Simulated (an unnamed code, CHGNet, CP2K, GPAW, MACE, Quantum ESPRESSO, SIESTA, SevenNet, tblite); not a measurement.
# Generalised stacking fault on (111) (shuffle set) of a GaAs-GaSb solid solution (48 atoms) in CP2K, part 2 of 4

How do the settings of CP2K change the result for generalised stacking fault on (111) (shuffle set) of a GaAs-GaSb solid solution (48 atoms)? A plane-wave run serves as the yardstick.

Program: CP2K 2026.2; the method stands at each step. Banners, paths, timers and routine set-up lines are dropped from the logs unmarked, and long logs keep their key lines alone; longer cuts are marked.

So far, pressure (GPa): step 2 (PBE, DZVP-MOLOPT-SR, 800/60 Ry, diagonalisation) 5.71.

**4. PBE, TZV2P-MOLOPT (SR for Ga, Sb, As), 800/60 Ry, diagonalisation**

Method: Kohn-Sham DFT, PBE, GTH-PBE pseudopotentials, Gaussian and plane waves, TZV2P-MOLOPT-GTH, diagonalisation.

The input, input.inp:

```
&GLOBAL
  PROJECT cell
  RUN_TYPE ENERGY_FORCE
  PRINT_LEVEL LOW
&END GLOBAL
&FORCE_EVAL
  METHOD QS
  STRESS_TENSOR ANALYTICAL
  &DFT
    BASIS_SET_FILE_NAME BASIS_MOLOPT
    BASIS_SET_FILE_NAME BASIS_MOLOPT_UCL
    POTENTIAL_FILE_NAME GTH_POTENTIALS
    &MGRID
      CUTOFF 800
      REL_CUTOFF 60
      NGRIDS 5
    &END MGRID
    &QS
      EPS_DEFAULT 1.0E-12
    &END QS
    &SCF
      SCF_GUESS ATOMIC
      EPS_SCF 1.0E-06
      MAX_SCF 200
      ADDED_MOS 33
      &DIAGONALIZATION
        ALGORITHM STANDARD
      &END DIAGONALIZATION
      &SMEAR ON
        METHOD FERMI_DIRAC
        ELECTRONIC_TEMPERATURE [K] 580
      &END SMEAR
      &MIXING
        METHOD BROYDEN_MIXING
        ALPHA 0.15
        NBROYDEN 8
      &END MIXING
      &PRINT
        &RESTART OFF
        &END RESTART
      &END PRINT
    &END SCF
    &XC
      &XC_FUNCTIONAL PBE
      &END XC_FUNCTIONAL
    &END XC
    &PRINT
      &MULLIKEN ON
      &END MULLIKEN
      &HIRSHFELD ON
        SHAPE_FUNCTION DENSITY
      &END HIRSHFELD
      &MO ON
        EIGENVALUES T
        OCCUPATION_NUMBERS T
        MO_INDEX_RANGE 205 228
        &EACH
          QS_SCF 0
        &END EACH
        ADD_LAST NUMERIC
      &END MO
    &END PRINT
  &END DFT
  &SUBSYS
    &CELL
      A 8.26650 0.00000 0.00000
      B 0.00000 7.15900 0.00000
      C 3.09994 0.00000 20.24871
    &END CELL
    &COORD
      SCALED
[... 48 atom lines left out: the same atoms as in the first run ...]
    &END COORD
    &KIND Ga
      BASIS_SET TZV2P-MOLOPT-SR-GTH-q13
      POTENTIAL GTH-PBE-q13
    &END KIND
    &KIND Sb
      BASIS_SET TZV2P-MOLOPT-SR-GTH-q5
      POTENTIAL GTH-PBE-q5
    &END KIND
    &KIND As
      BASIS_SET TZV2P-MOLOPT-SR-GTH-q5
      POTENTIAL GTH-PBE-q5
    &END KIND
  &END SUBSYS
  &PRINT
    &FORCES ON
    &END FORCES
    &STRESS_TENSOR ON
    &END STRESS_TENSOR
  &END PRINT
&END FORCE_EVAL
```

Started as:

```console
OMP_NUM_THREADS=1 mpirun -np 4 cp2k.psmp -i input.inp > output.txt
```

Numbers of over 12 decimals in the logs are rounded to 6 here.

What it wrote:

```text
CP2K| version string:                                       CP2K version 2026.2
 CP2K| Input file name                                                 input.inp
 GLOBAL| Basis set file name                                        BASIS_MOLOPT
 GLOBAL| Potential file name                                      GTH_POTENTIALS
[... lines left out ...]
 Number of electrons:                                                        432
[... lines left out ...]
  Step     Update method    Convergence         Total energy    Change
[... lines left out ...]
  *** SCF run converged in    17 steps ***
[... lines left out ...]
  Fermi energy:                                                 0.161365
  Total energy:                                             -1933.636774
  Total energy (extrapolated to T->0):                      -1933.633980
[... lines left out ...]
 MO| E(Fermi):            0.161365 a.u.          4.390974 eV
[... lines left out ...]
 ENERGY| Total FORCE_EVAL ( QS ) energy [hartree]          -1933.636771
[... lines left out ...]
 FORCES|      1  7.83427044E-03  8.32341955E-03  2.33774959E-02   2.60223446E-02
 FORCES|      2  1.16246544E-02  3.11913114E-03 -2.58596292E-02   2.85233587E-02
 FORCES|      3 -1.44202628E-02  1.32820230E-02  2.30487993E-02   3.02589369E-02
[...]
FORCES|     47 -3.24398816E-03 -4.66811351E-03 -1.87397506E-02   1.95829772E-02
 FORCES|     48 -5.64480658E-03  1.64728924E-02 -6.47247829E-03   1.85772173E-02
 FORCES| Sum    -2.52828767E-03  8.19818994E-04  3.71681102E-03
 FORCES| Total atomic force                                       4.56935727E-03
 STRESS| Analytical stress tensor [bar]
 STRESS|                        x                   y                   z
 STRESS|      x        1.18860177307E+05  -1.77385254566E+03   1.32649522783E+04
 STRESS|      y       -1.77385254566E+03   1.93274481199E+04  -4.01125695579E+03
 STRESS|      z        1.32649522783E+04  -4.01125695579E+03   3.01650459601E+04
 STRESS| 1/3 Trace                                             5.61175571291E+04
```

Hardware: 4 MPI ranks of Arm Neoverse V1, shared host.

Numbers from this run, and their distance from the reference:

```yaml
r_m_s_force_component: 0.6821 eV/Å
r_m_s_difference_of_force_components: 28.33 meV/Å
longest_difference_of_force_vectors: 99.87 meV/Å
force_difference_over_r_m_s_force: 4.244 %
slope_of_forces_against_the_reference_s: 1.021
correlation_of_force_components: 0.9993
pressure: 5.612 GPa
pressure_difference: 0.7118 GPa
```

Against the first run (4.3 %), the force difference from the reference is 4.2 %, with 1512 basis functions against 912.

The difference per atom is largest on Ga (0.065 eV/Å on average, against 0.015 on Sb).

**5. LDA, DZVP-MOLOPT-SR, 800/60 Ry, diagonalisation**

Method: Kohn-Sham DFT, LDA, GTH-PADE pseudopotentials, Gaussian and plane waves, DZVP-MOLOPT-SR-GTH, diagonalisation.

input.inp, as its differences from that of step 4:

```diff
@@ -10,3 +10,2 @@
     BASIS_SET_FILE_NAME BASIS_MOLOPT
-    BASIS_SET_FILE_NAME BASIS_MOLOPT_UCL
     POTENTIAL_FILE_NAME GTH_POTENTIALS
@@ -43,3 +42,3 @@
     &XC
-      &XC_FUNCTIONAL PBE
+      &XC_FUNCTIONAL PADE
       &END XC_FUNCTIONAL
@@ -74,12 +73,12 @@
     &KIND Ga
-      BASIS_SET TZV2P-MOLOPT-SR-GTH-q13
-      POTENTIAL GTH-PBE-q13
+      BASIS_SET DZVP-MOLOPT-SR-GTH-q13
+      POTENTIAL GTH-PADE-q13
     &END KIND
     &KIND Sb
-      BASIS_SET TZV2P-MOLOPT-SR-GTH-q5
-      POTENTIAL GTH-PBE-q5
+      BASIS_SET DZVP-MOLOPT-SR-GTH-q5
+      POTENTIAL GTH-PADE-q5
     &END KIND
     &KIND As
-      BASIS_SET TZV2P-MOLOPT-SR-GTH-q5
-      POTENTIAL GTH-PBE-q5
+      BASIS_SET DZVP-MOLOPT-SR-GTH-q5
+      POTENTIAL GTH-PADE-q5
     &END KIND
```

Started as:

```console
OMP_NUM_THREADS=2 cp2k.psmp -i input.inp > output.txt
```

What it wrote:

```text
CP2K| version string:                                       CP2K version 2026.2
 CP2K| Input file name                                                 input.inp
 GLOBAL| Basis set file name                                        BASIS_MOLOPT
 GLOBAL| Potential file name                                      GTH_POTENTIALS
 GLOBAL| Run type                                                   ENERGY_FORCE
 GLOBAL| Total number of message passing processes                             1
 GLOBAL| Number of threads for this process                                    2
[... lines left out ...]
                        Smear method:                                FERMI_DIRAC
[... lines left out ...]
 Number of electrons:                                                        432
[... lines left out ...]
  Step     Update method    Convergence         Total energy    Change
[... lines left out ...]
  *** SCF run converged in    17 steps ***
[... lines left out ...]
  Fermi energy:                                                 0.147222
  Total energy:                                             -1933.929710
  Total energy (extrapolated to T->0):                      -1933.926839
[... lines left out ...]
 MO| E(Fermi):            0.147222 a.u.          4.006120 eV
[... lines left out ...]
     48       Sb     2       5.000          5.025                        -0.025
  Total Charge                                                           -0.000
 !-----------------------------------------------------------------------------!
 ENERGY| Total FORCE_EVAL ( QS ) energy [hartree]          -1933.929722
 FORCES| Atomic forces [hartree/bohr]
 FORCES|   Atom     x               y               z               |f|
 FORCES|      1  5.28652157E-03  7.25542590E-03  2.10412284E-02   2.28762280E-02
 FORCES|      2  1.21269075E-02  4.10006876E-03 -2.29691024E-02   2.62954770E-02
 FORCES|      3 -1.30262330E-02  1.22149117E-02  1.95722712E-02   2.64945393E-02
[...]
FORCES|     47 -2.04869733E-03 -5.23289576E-03 -1.85585873E-02   1.93907587E-02
 FORCES|     48 -6.28092795E-03  1.56323686E-02 -4.33843787E-03   1.73966389E-02
 FORCES| Sum     1.08168718E-04 -5.27777905E-05 -1.28228523E-04
 FORCES| Total atomic force                                       1.75865064E-04
 STRESS| Analytical stress tensor [bar]
 STRESS|                        x                   y                   z
 STRESS|      x        7.60924694508E+04  -1.52866858380E+03   1.26441916490E+04
 STRESS|      y       -1.52866858380E+03  -2.53489280134E+04  -3.40042752334E+03
 STRESS|      z        1.26441916490E+04  -3.40042752334E+03  -1.46253913441E+04
 STRESS| 1/3 Trace                                             1.20393833644E+04
```

Against the reference:

| Item | Value |
| --- | --- |
| r.m.s. force component | 0.6282 eV/Å |
| r.m.s. difference of force components | 53.73 meV/Å |
| longest difference of force vectors | 163.9 meV/Å |
| force difference over r.m.s. force | 8.048 % |
| slope of forces against the reference's | 0.9395 |
| correlation of force components | 0.9984 |
| pressure | 1.204 GPa |
| pressure difference | -3.696 GPa |

Against the first run (4.3 %), the force difference from the reference is 8.0 %; the model has changed, so this is no error of the program alone.

**6. PBE, DZVP-MOLOPT-SR, 560/60 Ry, diagonalisation**

Method: Kohn-Sham DFT, PBE, GTH-PBE pseudopotentials, Gaussian and plane waves, DZVP-MOLOPT-SR-GTH, diagonalisation.

input.inp, as its differences from that of step 5:

```diff
@@ -12,5 +12,4 @@
     &MGRID
-      CUTOFF 800
+      CUTOFF 560
       REL_CUTOFF 60
-      NGRIDS 5
     &END MGRID
@@ -42,3 +41,3 @@
     &XC
-      &XC_FUNCTIONAL PADE
+      &XC_FUNCTIONAL PBE
       &END XC_FUNCTIONAL
@@ -69,3 +68,2 @@
     &COORD
-      SCALED
 [... 48 atom lines left out: the same atoms as in the first run ...]
@@ -74,3 +72,3 @@
       BASIS_SET DZVP-MOLOPT-SR-GTH-q13
-      POTENTIAL GTH-PADE-q13
+      POTENTIAL GTH-PBE-q13
     &END KIND
@@ -78,3 +76,3 @@
       BASIS_SET DZVP-MOLOPT-SR-GTH-q5
-      POTENTIAL GTH-PADE-q5
+      POTENTIAL GTH-PBE-q5
     &END KIND
@@ -82,3 +80,3 @@
       BASIS_SET DZVP-MOLOPT-SR-GTH-q5
-      POTENTIAL GTH-PADE-q5
+      POTENTIAL GTH-PBE-q5
     &END KIND
```

What it wrote:

```text
CP2K| version string:                                       CP2K version 2026.2
 CP2K| Input file name                                                 input.inp
 GLOBAL| Basis set file name                                        BASIS_MOLOPT
 GLOBAL| Potential file name                                      GTH_POTENTIALS
 GLOBAL| Run type                                                   ENERGY_FORCE
 GLOBAL| Total number of message passing processes                             1
 GLOBAL| Number of threads for this process                                    2
 TOTAL NUMBERS AND MAXIMUM NUMBERS
  Total number of            - Atomic kinds:                                   3
                             - Atoms:                                         48
[... lines left out ...]
                        Smear method:                                FERMI_DIRAC
[... lines left out ...]
 Number of electrons:                                                        432
[... lines left out ...]
  Step     Update method    Convergence         Total energy    Change
[... lines left out ...]
  *** SCF run converged in    17 steps ***
[... lines left out ...]
  Fermi energy:                                                 0.162156
  Total energy:                                             -1933.592469
  Total energy (extrapolated to T->0):                      -1933.589708
[... lines left out ...]
 MO| E(Fermi):            0.162156 a.u.          4.412483 eV
[... lines left out ...]
 !-----------------------------------------------------------------------------!
 !-----------------------------------------------------------------------------!
                           Hirshfeld Charges
  #Atom  Element  Kind  Ref Charge     Population                    Net charge
      1       Ga     1      13.000         12.884                         0.116
      2       Sb     2       5.000          5.052                        -0.052
      3       Ga     1      13.000         12.895                         0.105
[...]
47       Ga     1      13.000         12.875                         0.125
     48       Sb     2       5.000          5.045                        -0.045
  Total Charge                                                           -0.000
 !-----------------------------------------------------------------------------!
 ENERGY| Total FORCE_EVAL ( QS ) energy [hartree]          -1933.592469
 FORCES| Atomic forces [hartree/bohr]
 FORCES|   Atom     x               y               z               |f|
 FORCES|      1  6.31489153E-03  6.75798959E-03  2.49782396E-02   2.66357041E-02
 FORCES|      2  1.18806632E-02  3.04505330E-03 -2.61956447E-02   2.89246315E-02
 FORCES|      3 -1.86112155E-02  1.61643733E-02  2.18483978E-02   3.29395931E-02
[...]
FORCES|     47 -4.12066287E-04 -7.25712771E-03 -2.15069152E-02   2.27020506E-02
 FORCES|     48 -5.60439556E-03  1.66228244E-02 -6.65385920E-03   1.87616999E-02
 FORCES| Sum    -5.72189012E-03  3.79511805E-03  1.86697564E-03
 FORCES| Total atomic force                                       7.11537389E-03
 STRESS| Analytical stress tensor [bar]
 STRESS|                        x                   y                   z
 STRESS|      x        1.20053529602E+05  -1.78341229452E+03   1.35738585313E+04
 STRESS|      y       -1.78341229452E+03   2.03550480808E+04  -3.99852074567E+03
 STRESS|      z        1.35738585313E+04  -3.99852074567E+03   3.17620354082E+04
 STRESS| 1/3 Trace                                             5.73902043638E+04
```

Hardware: 2 threads.

Against the reference:

| Quantity | Value |
| --- | --- |
| r.m.s. force component | 0.6854 eV/Å |
| r.m.s. difference of force components | 71.1 meV/Å |
| longest difference of force vectors | 240.7 meV/Å |
| force difference over r.m.s. force | 10.65 % |
| slope of forces against the reference's | 1.021 |
| correlation of force components | 0.9948 |
| pressure | 5.739 GPa |
| pressure difference | 0.839 GPa |
| energy less the same-level run's | -0.4872 meV/atom |
| r.m.s. force difference from the same-level run | 75.64 meV/Å |

Against the first run (4.3 %), the force difference from the reference is 11 %: the grid matters here.

The difference per atom is largest on Ga (0.17 eV/Å on average, against 0.024 on Sb).

**7. PBE+D4, DZVP-MOLOPT-SR, 800/60 Ry, diagonalisation**

Method: Kohn-Sham DFT, PBE+D4, GTH-PBE pseudopotentials, Gaussian and plane waves, DZVP-MOLOPT-SR-GTH, diagonalisation.

input.inp, as its differences from that of step 6:

```diff
@@ -12,4 +12,5 @@
     &MGRID
-      CUTOFF 560
+      CUTOFF 800
       REL_CUTOFF 60
+      NGRIDS 5
     &END MGRID
@@ -43,2 +44,9 @@
       &END XC_FUNCTIONAL
+      &VDW_POTENTIAL
+        POTENTIAL_TYPE PAIR_POTENTIAL
+        &PAIR_POTENTIAL
+          TYPE DFTD4
+          REFERENCE_FUNCTIONAL PBE
+        &END PAIR_POTENTIAL
+      &END VDW_POTENTIAL
     &END XC
```

What it wrote:

```text
CP2K| version string:                                       CP2K version 2026.2
 CP2K| Input file name                                                 input.inp
 GLOBAL| Basis set file name                                        BASIS_MOLOPT
 GLOBAL| Potential file name                                      GTH_POTENTIALS
 GLOBAL| Run type                                                   ENERGY_FORCE
 GLOBAL| Total number of message passing processes                             1
 GLOBAL| Number of threads for this process                                    2
 TOTAL NUMBERS AND MAXIMUM NUMBERS
  Total number of            - Atomic kinds:                                   3
                             - Atoms:                                         48
[... lines left out ...]
                        Smear method:                                FERMI_DIRAC
[... lines left out ...]
 Number of electrons:                                                        432
[... lines left out ...]
  Step     Update method    Convergence         Total energy    Change
[... lines left out ...]
  *** SCF run converged in    17 steps ***
[... lines left out ...]
  Fermi energy:                                                 0.162148
  Total energy:                                             -1934.334409
  Total energy (extrapolated to T->0):                      -1934.331649
[... lines left out ...]
 MO| E(Fermi):            0.162148 a.u.          4.412270 eV
[... lines left out ...]
 !-----------------------------------------------------------------------------!
 !-----------------------------------------------------------------------------!
                           Hirshfeld Charges
  #Atom  Element  Kind  Ref Charge     Population                    Net charge
      1       Ga     1      13.000         12.884                         0.116
      2       Sb     2       5.000          5.052                        -0.052
      3       Ga     1      13.000         12.895                         0.105
[...]
47       Ga     1      13.000         12.875                         0.125
     48       Sb     2       5.000          5.045                        -0.045
  Total Charge                                                           -0.000
 !-----------------------------------------------------------------------------!
 ENERGY| Total FORCE_EVAL ( QS ) energy [hartree]          -1934.334409
 FORCES| Atomic forces [hartree/bohr]
 FORCES|   Atom     x               y               z               |f|
 FORCES|      1  7.51335294E-03  8.43192031E-03  2.32849186E-02   2.58792424E-02
 FORCES|      2  1.19010052E-02  2.99171574E-03 -2.61786261E-02   2.89120175E-02
 FORCES|      3 -1.42678368E-02  1.33102736E-02  2.31021927E-02   3.02398058E-02
[...]
FORCES|     47 -3.27062180E-03 -4.71792805E-03 -1.85317298E-02   1.94005366E-02
 FORCES|     48 -5.72752179E-03  1.66683841E-02 -6.75134824E-03   1.88737977E-02
 FORCES| Sum    -2.54520365E-03  8.37658002E-04  3.73765199E-03
 FORCES| Total atomic force                                       4.59888845E-03
 STRESS| Analytical stress tensor [bar]
 STRESS|                        x                   y                   z
 STRESS|      x        9.23723379898E+04  -1.87629893695E+03   1.35238861791E+04
 STRESS|      y       -1.87629893695E+03  -7.45764729360E+03  -4.04939968382E+03
 STRESS|      z        1.35238861791E+04  -4.04939968382E+03   3.54737311504E+03
 STRESS| 1/3 Trace                                             2.94873546038E+04
```

Against the reference:

```yaml
r_m_s_force_component: 0.6825 eV/Å
r_m_s_difference_of_force_components: 28.52 meV/Å
longest_difference_of_force_vectors: 93.25 meV/Å
force_difference_over_r_m_s_force: 4.272 %
slope_of_forces_against_the_reference_s: 1.022
correlation_of_force_components: 0.9993
pressure: 2.949 GPa
pressure_difference: -1.951 GPa
```

Against the first run (4.3 %), the force difference from the reference is 4.3 %; the model has changed, so this is no error of the program alone.

(Continued in part 3 of 4.)

[Also dropped from logs without a mark: logging warnings of Python, and SIESTA's first energy breakdown and zero terms.]

[Logs are printed without paths, hosts, clocks, repeated set-up lines and the standing remarks that a program may print on its own settings, such as how far it seeks lower states.]

[Hosts, paths, dates, database ids (printed as entryN), source tags and the programs' standing remarks are cut or masked in the printed files.]

[This study's Quantum ESPRESSO runs used version 7.5.]
